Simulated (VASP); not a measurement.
# MgO2 (I4/mcm) in VASP: notebook

Runs on MgO2. Level: PBE. Tasks: relaxation of cell and atoms, relaxation of shape and atoms at fixed volume.

All numbers are computed with VASP 6.6.1; they aren't measurements. Logs are shortened: lines on timing, memory, paths and dates and some standing lists are left out, and cuts for length are marked.

## Step 1: The crystal as given

It takes space group I4/mcm (No. 140, tetragonal). The conventional cell has a = 3.999 Å, b = 3.999 Å, c = 4.727 Å, α = 90.00°, β = 90.00°, γ = 90.00°. Around Mg (site symmetry 422) lie 8 O at 1.98 Å. O (site symmetry m2m) is surrounded by 1 O at 1.40 Å.

The cell was built by a generator and needn't be a form met in nature.

## Step 2: Relaxation of cell and atoms, PBE, target pressure 102 GPa, at which the enthalpy is minimised

Contents of INCAR:

```
PREC     = Accurate       # precision mode
ENCUT    = 600            # plane-wave cutoff, eV
EDIFF    = 1E-7           # SCF threshold, eV
ISMEAR   = 0              # smearing method
SIGMA    = 0.1            # smearing width, eV
LREAL    = F              # projectors in reciprocal space
LASPH    = T              # aspherical terms in the spheres
NELM     = 100            # most SCF steps
ALGO     = Normal         # electronic algorithm
ISIF     = 3              # what is computed and relaxed
LWAVE    = F              # write WAVECAR
LCHARG   = F              # write CHGCAR
GGA      = PE             # functional
IBRION   = 2              # ionic algorithm
NSW      = 80             # ionic steps
EDIFFG   = -0.05          # ionic threshold
PSTRESS  = 1020.0
```

Contents of KPOINTS:

```
regular mesh
0
Gamma
  8 8 8
```

Contents of POSCAR:

```
MgO2
1.0
   -1.9992966123      1.9992966123      2.3635323638
    1.9992966123     -1.9992966123      2.3635323638
    1.9992966123      1.9992966123     -2.3635323638
Mg O
2 4
Direct
    0.2500000000      0.2500000000      0.0000000000
    0.7500000000      0.7500000000      0.0000000000
    0.1240486789      0.6240486789      0.7480973578
    0.6240486789      0.8759513211      0.5000000000
    0.8759513211      0.3759513211      0.2519026422
    0.3759513211      0.1240486789      0.5000000000
```

Potentials or basis: VASP PAW PBE potentials, release 64 (Mg, O).

The run is started by

```
cat potpaw_PBE.64/Mg/POTCAR potpaw_PBE.64/O/POTCAR > POTCAR
mpirun -np 1 vasp_std > vasp.out
```

OUTCAR:

```text
PREC = Accurate
   ENCUT = 600
   EDIFF = 1E-7
   ISMEAR = 0
   LREAL = F
   LASPH = T
   NELM = 100
   ISIF = 3
   GGA = PE
   IBRION = 2
   NSW = 80
   EDIFFG = -0.05
   PSTRESS = 1020.0

 ion  position               nearest neighbor table
   1  0.250  0.250  0.000-   5 1.98   3 1.98   6 1.98   6 1.98   4 1.98   4 1.98   3 1.98   5 1.98
                             2 2.36   2 2.36   3 2.81   5 2.81   3 2.81   5 2.81   6 2.81   4 2.81
   2  0.750  0.750  0.000-   5 1.98   3 1.98   4 1.98   4 1.98   6 1.98   6 1.98   5 1.98   3 1.98
                             1 2.36   1 2.36   5 2.81   3 2.81   5 2.81   3 2.81   4 2.81   6 2.81
   3  0.124  0.624  0.748-   5 1.40   1 1.98   2 1.98   2 1.98   1 1.98   1 2.81   2 2.81   2 2.81
                             1 2.81
   4  0.624  0.876  0.500-   6 1.40   2 1.98   1 1.98   2 1.98   1 1.98   1 2.81   2 2.81   1 2.81
                             2 2.81
   5  0.876  0.376  0.252-   3 1.40   2 1.98   1 1.98   2 1.98   1 1.98   2 2.81   1 2.81   1 2.81
                             2 2.81
   6  0.376  0.124  0.500-   4 1.40   1 1.98   2 1.98   1 1.98   2 1.98   2 2.81   2 2.81   1 2.81
                             1 2.81

  LATTYP: Found a body centered tetragonal cell.
 ALAT       =     3.9985932246
 C/A-ratio  =     1.1821819480

  Lattice vectors:

 A1 = (  -1.9992966123,   1.9992966123,   2.3635323638)
 A2 = (   1.9992966123,  -1.9992966123,   2.3635323638)
 A3 = (   1.9992966123,   1.9992966123,  -2.3635323638)

Analysis of symmetry for initial positions (statically):
=====================================================================
 Subroutine PRICEL returns:
 Original cell was already a primitive cell.

 Routine SETGRP: Setting up the symmetry group for a
 body centered tetragonal supercell.

 Subroutine GETGRP returns: Found 16 space group operations
 (whereof  8 operations were pure point group operations)
 out of a pool of 16 trial point group operations.

The static configuration has the point symmetry C_4h.
 The point group associated with its full space group is D_4h.

Analysis of symmetry for dynamics (positions and initial velocities):
=====================================================================
 Subroutine PRICEL returns:
 Original cell was already a primitive cell.

 Routine SETGRP: Setting up the symmetry group for a
 body centered tetragonal supercell.

 Subroutine GETGRP returns: Found 16 space group operations
 (whereof  8 operations were pure point group operations)
 out of a pool of 16 trial point group operations.

The dynamic configuration has the point symmetry C_4h.
 The point group associated with its full space group is D_4h.

 Subroutine INISYM returns: Found 16 space group operations
 (whereof  8 operations are pure point group operations),
 and found     1 'primitive' translations

----------------------------------------------------------------------------------------

                                     Primitive cell

  volume of cell :      37.7899

  direct lattice vectors                    reciprocal lattice vectors
    -1.999296612  1.999296612  2.363532364     0.000000000  0.250087954  0.211547770
     1.999296612 -1.999296612  2.363532364     0.250087954  0.000000000  0.211547770
     1.999296612  1.999296612 -2.363532364     0.250087954  0.250087954  0.000000000

  length of vectors
     3.685194584  3.685194584  3.685194584     0.327561359  0.327561359  0.353677777

  position of ions in fractional coordinates (direct lattice)
     0.250000000  0.250000000  0.000000000
     0.750000000  0.750000000  0.000000000
     0.124048679  0.624048679  0.748097358
     0.624048679  0.875951321  0.500000000
     0.875951321  0.375951321  0.251902642
     0.375951321  0.124048679  0.500000000

  ion indices of the primitive-cell ions
   primitive index   ion index
                 1           1
                 2           2
                 3           3
                 4           4
                 5           5
                 6           6

----------------------------------------------------------------------------------------

 KPOINTS: regular mesh

Automatic generation of k-mesh.
 Grid dimensions read from file:
 generate k-points for:    8    8    8

 Generating k-lattice:

  Cartesian coordinates                     Fractional coordinates (reciprocal lattice)
     0.000000000  0.031260994  0.026443471     0.125000000  0.000000000 -0.000000000
     0.031260994  0.000000000  0.026443471     0.000000000  0.125000000 -0.000000000
     0.031260994  0.031260994  0.000000000     0.000000000  0.000000000  0.125000000

  Length of vectors
     0.040945170  0.040945170  0.044209722

  Shift w.r.t. Gamma in fractional coordinates (k-lattice)
     0.000000000  0.000000000  0.000000000

 Subroutine IBZKPT returns following result:
 ===========================================

 Found     59 irreducible k-points:

 Following reciprocal coordinates:
            Coordinates               Weight
  0.000000  0.000000  0.000000      1.000000
  0.125000  0.000000  0.000000      8.000000
  0.250000  0.000000  0.000000      8.000000
  0.375000  0.000000  0.000000      8.000000
  0.500000  0.000000  0.000000      4.000000
  0.125000  0.125000  0.000000      8.000000
[... 16 lines left out ...]
  0.250000  0.125000  0.125000     16.000000
  0.375000  0.125000  0.125000      8.000000
 [... further k-points ...]
   k-points           NKPTS =     59   k-points in BZ     NKDIM =     59   number of bands    NBANDS=     18
   number of dos      NEDOS =    301   number of ions     NIONS =      6
   total plane-waves  NPLWV =  27000
   dimension x,y,z NGX =    30 NGY =   30 NGZ =   30
   dimension x,y,z NGXF=    60 NGYF=   60 NGZF=   60
   ions per type =               2   4
   NGX,Y,Z   is equivalent  to a cutoff of  13.53, 13.53, 13.53 a.u.
   NGXF,Y,Z  is equivalent  to a cutoff of  27.07, 27.07, 27.07 a.u.
 SYSTEM =  unknown system
   PREC   = accura    normal or accurate (medium, high low for compatibility)
   ISTART =      0    job   : 0-new  1-cont  2-samecut
   ICHARG =      2    charge: 1-file 2-atom 10-const
   ISPIN  =      1    spin polarized calculation?
   LNONCOLLINEAR =      F non collinear calculations
   LSORBIT =      F    spin-orbit coupling
   LASPH  =      T    aspherical Exc in radial PAW
   ENCUT  =  600.0 eV  44.10 Ry    6.64 a.u.   7.36  7.36  7.36*2*pi/ulx,y,z
   NELM   =    100;   NELMIN=  2; NELMDL= -5     # of ELM steps
   EDIFF  = 0.1E-06   stopping-criterion for ELM
   LREAL  =      F    real-space projection
   EDIFFG = -.5E-01   stopping-criterion for IOM
   NSW    =     80    number of steps for IOM
   IBRION =      2    ionic relax: 0-MD 1-quasi-New 2-CG
   NFREE  =      1    steps in history (QN), initial steepest desc. (CG)
   ISIF   =      3    stress and relaxation
   ISYM   =      2    0-nonsym 1-usesym 2-fastsym
   POTIM  = 0.5000    time-step for ionic-motion
   TEBEG  =    0.0;   TEEND  =   0.0 temperature during run
   PSTRESS= 1020.0 pullay stress
   NELECT =      28.0000    total number of electrons
   NUPDOWN=      -1.0000    fix difference up-down
   EMIN   =  10.00;   EMAX   =-10.00  energy-range for DOS
   EFERMI =   0.00;   METHOD = LEGACY
   ISMEAR =     0;   SIGMA  =   0.10  broadening in eV -4-tet -1-fermi 0-gaus
   EFERMI_NEDOS =   21; number of points for ismear=-14 and -15
   IALGO  =     38    algorithm
   IMIX   =      4    mixing-type and parameters
     AMIX     =   0.40;   BMIX     =  1.00
     AMIX_MAG =   1.60;   BMIX_MAG =  1.00
  volume/ion in A,a.u.               =       6.30        42.50
  Fermi-wavevector in a.u.,A,eV,Ry     =   1.481388  2.799418 29.858129  2.194511
  Thomas-Fermi vector in A             =   2.595304
   LORBIT       =      0    0 simple, 1 ext, 2 COOP (PROOUT), +10 PAW based schemes
   GGA     = PE    functional components
   LHFCALC =     F    Hartree Fock is set to
   AEXX    =    0.0000 exact exchange contribution
   IVDW    =     0    specifies the selected vdW correction
   LEPSILON=     F    determine dielectric tensor
   LRPA    =     F    only Hartree local field effects (RPA)
 conjugate gradient relaxation of ions
 non-spin polarized calculation
 Gauss-broadening in eV      SIGMA  =   0.10
  energy-cutoff  :      600.00
  volume of cell :       37.79
 maximum number of plane-waves:      1275
 NGX is ok and might be reduce to    30
   NGX = 15   NGY = 15   NGZ = 15

--------------------------------------- Ionic step        1  -------------------------------------------

 number of electron      27.9999992 magnetization

 Free energy of the ion-electron system (eV)
  ---------------------------------------------------
  ext. energy  EPLUGINS =         0.00000000
  ---------------------------------------------------
  free energy    TOTEN  =       -28.10506358 eV

  energy without entropy =      -28.10506358  energy(sigma->0) =      -28.10506358

------------------------ aborting loop because EDIFF is reached ----------------------------------------

  FORCE on cell =-STRESS in cart. coord.  units (eV):
  Direction    XX          YY          ZZ          XY          YZ          ZX
  --------------------------------------------------------------------------------------
  -------------------------------------------------------------------------------------
  Total       24.1289203     24.1289203     23.8669335      0.0000000     -0.0000000      0.0000000
  in kB     1022.9925408   1022.9925408   1011.8850985      0.0000000     -0.0000000      0.0000000
  external PRESSURE =      -0.7099400 kB  Pullay stress =    1020.0000000 kB
[... 69 lines left out ...]
  enthalpy is  TOTEN    =        -4.0386258592 eV   P V=       24.0485846921

--------------------------------------- Ionic step        3  -------------------------------------------

 number of electron      27.9999992 magnetization

 Free energy of the ion-electron system (eV)
  ---------------------------------------------------
  ext. energy  EPLUGINS =         0.00000000
  ---------------------------------------------------
  free energy    TOTEN  =       -28.10386603 eV

  energy without entropy =      -28.10386603  energy(sigma->0) =      -28.10386603

 E-fermi :   9.0552     XC(G=0): -13.0896

 val. band max:        8.6595779376   @ k =   0.5000   0.5000   0.5000
 cond. band min:      12.3827024242   @ k =  -0.2500   0.2500   0.0000
 fundamental gap:      3.7231244866
 Fermi energy:         9.0551746138

 k-point     1 :       0.0000    0.0000    0.0000
  band No.  band energies     occupation
      1     -17.0223      2.00000
      2     -13.7616      2.00000
      3      -7.9597      2.00000
      4      -7.9597      2.00000
      5      -0.2316      2.00000
      6      -0.1546      2.00000
[... 10 lines left out ...]
     17      17.0384      0.00000
     18      20.2667      0.00000
[... 466 lines left out ...]
      2     -15.3587      2.00000
      3      -8.5177      2.00000
      4      -8.5177      2.00000
      5      -0.8422      2.00000
      6      -0.8422      2.00000
[... 10 lines left out ...]
     17      19.8716      0.00000
     18      19.8716      0.00000

 [... further k-points ...]

------------------------ aborting loop because EDIFF is reached ----------------------------------------

  FORCE on cell =-STRESS in cart. coord.  units (eV):
  Direction    XX          YY          ZZ          XY          YZ          ZX
  --------------------------------------------------------------------------------------
  -------------------------------------------------------------------------------------
  Total       23.9495129     23.9495129     24.0435553      0.0000000     -0.0000000      0.0000000
  in kB     1015.5014737   1015.5014737   1019.4890363      0.0000000     -0.0000000      0.0000000
  external PRESSURE =      -3.1693387 kB  Pullay stress =    1020.0000000 kB
[... 21 lines left out ...]
  FREE ENERGIE OF THE ION-ELECTRON SYSTEM (eV)
  ---------------------------------------------------
  free  energy   TOTEN  =       -28.1038660284 eV

  energy  without entropy=      -28.1038660284  energy(sigma->0) =      -28.10386603

  enthalpy is  TOTEN    =        -4.0482602090 eV   P V=       24.0556058194

 reached required accuracy - stopping structural energy minimisation
```

It took 58 s on 1 thread of AMD EPYC 9R45 (Zen 5), shared host; peak memory 0.17 GiB.

Results:

| Quantity | Value |
| --- | --- |
| Free energy | -28.1039 eV |
| Relaxed volume | 6.30 Å³/atom |
| Relaxed cell | a = 3.685 Å, b = 3.685 Å, c = 3.685 Å, α = 114.27°, β = 114.27°, γ = 100.25° |
| Space group after relaxing (to 0.05 Å) | I4/mcm (No. 140) |
| Energy change on relaxing (the enthalpy is what falls) | +0.2 meV/atom |
| Ionic steps | 3 |
| Pressure after relaxing | 101.7 GPa |
| Band gap on the k mesh | 3.72 eV, indirect (least direct gap 4.71 eV) |

Stress tensor (GPa, compression positive):
```
101.55   0.00   0.00
  0.00 101.55   0.00
  0.00   0.00 101.95
```

The path:
| step | energy change (eV) | largest force (eV/Å) | pressure (GPa) | volume (Å³) |
| --- | --- | --- | --- | --- |
| 1 | 0.0000 | 0.2344 | 101.93 | 37.79 |
| 2 | 0.0179 | 0.5544 | 101.19 | 37.77 |
| 3 | 0.0012 | 0.0015 | 101.68 | 37.79 |

Final structure:
```cif
data_structure
_symmetry_space_group_name_H-M 'P 1'
_symmetry_Int_Tables_number 1
_cell_length_a 3.6849
_cell_length_b 3.6849
_cell_length_c 3.6849
_cell_angle_alpha 114.271
_cell_angle_beta 114.271
_cell_angle_gamma 100.247
_cell_volume 37.79
loop_
_atom_site_label
_atom_site_type_symbol
_atom_site_fract_x
_atom_site_fract_y
_atom_site_fract_z
_atom_site_occupancy
Mg1 Mg 0.25000 0.25000 0.00000 1
Mg2 Mg 0.75000 0.75000 0.00000 1
O1 O 0.12461 0.62461 0.74922 1
O2 O 0.62461 0.87539 0.50000 1
O3 O 0.87539 0.37539 0.25078 1
O4 O 0.37539 0.12461 0.50000 1
```

Caveat: the cell is relaxed towards a set pressure, so the enthalpy falls and the energy may rise; the relaxation stopped at a loose force limit of 0.05 eV/Å, so its end isn't a converged minimum. A k mesh can miss the band edges.

## Step 3: Relaxation of shape and atoms at fixed volume, PBE

This run uses another cell than the first one, of 8.13 Å³/atom, 1.291 times its volume.

Contents of INCAR:

```
PREC = Accurate
ENCUT = 600
EDIFF = 1E-7
ISMEAR = 0
SIGMA = 0.02
LREAL = False
LASPH = True
NELM = 100
ALGO = Normal
ISIF = 4
LWAVE = False
LCHARG = False
GGA = PE
IBRION = 2
NSW = 50
EDIFFG = -0.01
```

Contents of KPOINTS:

```
Automatic mesh
0
Gamma
  8 8 8
```

Contents of POSCAR:

```
MgO2
1.0
   -2.1513820515      2.1513820515      2.6359136472
    2.1513820515     -2.1513820515      2.6359136472
    2.1513820515      2.1513820515     -2.6359136472
Mg O
2 4
Direct
    0.2500000000      0.2500000000      0.0000000000
    0.7500000000      0.7500000000      0.0000000000
    0.1207382043      0.6207382043      0.7414764086
    0.6207382043      0.8792617957      0.5000000000
    0.8792617957      0.3792617957      0.2585235914
    0.3792617957      0.1207382043      0.5000000000
```

Potentials or basis: VASP PAW PBE potentials, release 64 (Mg, O).

The run is started by

```
cat potpaw_PBE.64/Mg/POTCAR potpaw_PBE.64/O/POTCAR > POTCAR
mpirun -np 1 vasp_std > vasp.out
```

Wall time 68 s (1 thread of Intel Xeon Platinum 8559C (Emerald Rapids), shared host); peak memory 0.21 GiB.

It converged, with:

| Quantity | Value |
| --- | --- |
| Free energy | -31.5931 eV |
| Energy gained by relaxing | 1.0 meV/atom |
| Ionic steps | 5 |
| Pressure after relaxing | 15.1 GPa |
| Largest force after relaxing | 0.005 eV/Å |
| Band gap on the k mesh | 2.88 eV, indirect (least direct gap 3.75 eV) |

Forces in eV/Å, atoms in the order of the input:
```
Mg   0.000  0.000  0.000
Mg   0.000  0.000  0.000
O    0.003  0.003  0.000
O   -0.003  0.003  0.000
O   -0.003 -0.003  0.000
O    0.003 -0.003  0.000
```

Stress tensor (GPa, compression positive):
```
15.12  0.00  0.00
 0.00 15.12  0.00
 0.00  0.00 15.04
```

Step by step:
| step | energy change (eV) | largest force (eV/Å) | pressure (GPa) | volume (Å³) |
| --- | --- | --- | --- | --- |
| 1 | 0.0000 | 0.3623 | 15.76 | 48.80 |
| 2 | 0.0059 | 0.4826 | 14.26 | 48.80 |
| 3 | -0.0062 | 0.0081 | 15.08 | 48.80 |
| 4 | -0.0062 | 0.0012 | 15.10 | 48.80 |
| 5 | -0.0062 | 0.0045 | 15.09 | 48.80 |

Final structure:
```yaml
crystal:
  lattice:
    - [-2.15414, 2.15414, 2.62916]
    - [2.15414, -2.15414, 2.62916]
    - [2.15414, 2.15414, -2.62916]
  atoms:
    - { symbol: Mg, position: [0.25000, 0.25000, 0.00000] }
    - { symbol: Mg, position: [0.75000, 0.75000, 0.00000] }
    - { symbol: O, position: [0.12185, 0.62185, 0.74370] }
    - { symbol: O, position: [0.62185, 0.87815, 0.50000] }
    - { symbol: O, position: [0.87815, 0.37815, 0.25630] }
    - { symbol: O, position: [0.37815, 0.12185, 0.50000] }
```

Levels at points of the mesh, in eV from the valence-band top:
| k point | band 12 | band 13 | band 14 | band 15 | band 16 | band 17 |
| --- | --- | --- | --- | --- | --- | --- |
| (0.00, 0.00, 0.00) | -2.91 | -2.91 | -0.31 | 4.19 | 4.19 | 5.48 |
| (0.50, 0.00, 0.00) | -2.18 | -1.87 | -1.87 | 3.10 | 3.10 | 8.57 |
| (0.50, 0.50, 0.00) | -2.13 | -1.84 | -1.30 | 3.70 | 4.07 | 8.25 |
| (0.50, 0.50, 0.50) | -1.32 | -1.32 | 0.00 | 3.94 | 3.94 | 9.96 |
